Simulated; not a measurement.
Computed with an electronic-structure code, DFT PBE, scalar-relativistic, plane waves, PAW. Several structures of Lu₂Si₂O were relaxed, and the powder pattern of one of them was computed from 10° to 70° in 2θ (λ = 1.5406 Å; lines under 1 % are left out).

Cu Kα1 powder pattern (kinematic, no thermal factors).
2θ (°) (relative intensity): 19.23 (28), 29.03 (33), 29.74 (56), 31.31 (51), 35.66 (35), 39.04 (8), 42.04 (100), 42.56 (52), 43.73 (12), 47.10 (12), 49.38 (5), 49.84 (6), 52.34 (28), 58.71 (4), 59.12 (10), 60.16 (7), 61.76 (17), 62.66 (4), 65.33 (5), 67.19 (8), 68.54 (16), 69.66 (12)

Question: Which structure gives it?
A.

Space group P4/nmm:1 (No. 129). a = 4.528 Å, b = 4.528 Å, c = 12.489 Å, α = 90.00°, β = 90.00°, γ = 90.00°
```
atom  site  symmetry       x       y       z
  Lu    2b      -4m2  0.0000  0.0000  0.5000
  Lu    2c       4mm  0.0000  0.5000  0.8612
  Si    2a      -4m2  0.0000  0.0000  0.0000
  Si    2c       4mm  0.0000  0.5000  0.6450
   O    2c       4mm  0.0000  0.5000  0.4901
```

B.

Space group P3m1 (No. 156). a = 3.415 Å, b = 3.415 Å, c = 10.679 Å, α = 90.00°, β = 90.00°, γ = 120.00°
```json
{"atom": "Lu", "site": "1a", "symmetry": "3m.", "x": "0.0000", "y": "0.0000", "z": "0.6365"}
{"atom": "Lu", "site": "1a", "symmetry": "3m.", "x": "0.0000", "y": "0.0000", "z": "0.0576"}
{"atom": "Si", "site": "1c", "symmetry": "3m.", "x": "0.6667", "y": "0.3333", "z": "0.2566"}
{"atom": "Si", "site": "1c", "symmetry": "3m.", "x": "0.6667", "y": "0.3333", "z": "0.8543"}
{"atom": "O", "site": "1b", "symmetry": "3m.", "x": "0.3333", "y": "0.6667", "z": "0.5699"}
```

C.

Space group P4/mmm (No. 123). a = 3.002 Å, b = 3.002 Å, c = 9.221 Å, α = 90.00°, β = 90.00°, γ = 90.00°
| atom | site | symmetry | x | y | z |
| --- | --- | --- | --- | --- | --- |
| Lu | 2h | 4mm | 0.5000 | 0.5000 | 0.1676 |
| Si | 2g | 4mm | 0.0000 | 0.0000 | 0.3727 |
| O | 1a | 4/mmm | 0.0000 | 0.0000 | 0.0000 |

Answer: C. Its strongest line, at 2θ = 42.04°, has d = λ/(2 sin θ) = 2.148 Å and is the (1 0 3) reflection of the conventional P4/mmm cell with a = 3.002 Å, c = 9.221 Å. The others have their strongest lines at 40.3° (A); 34.6° (B).

The cells needn't be stable.
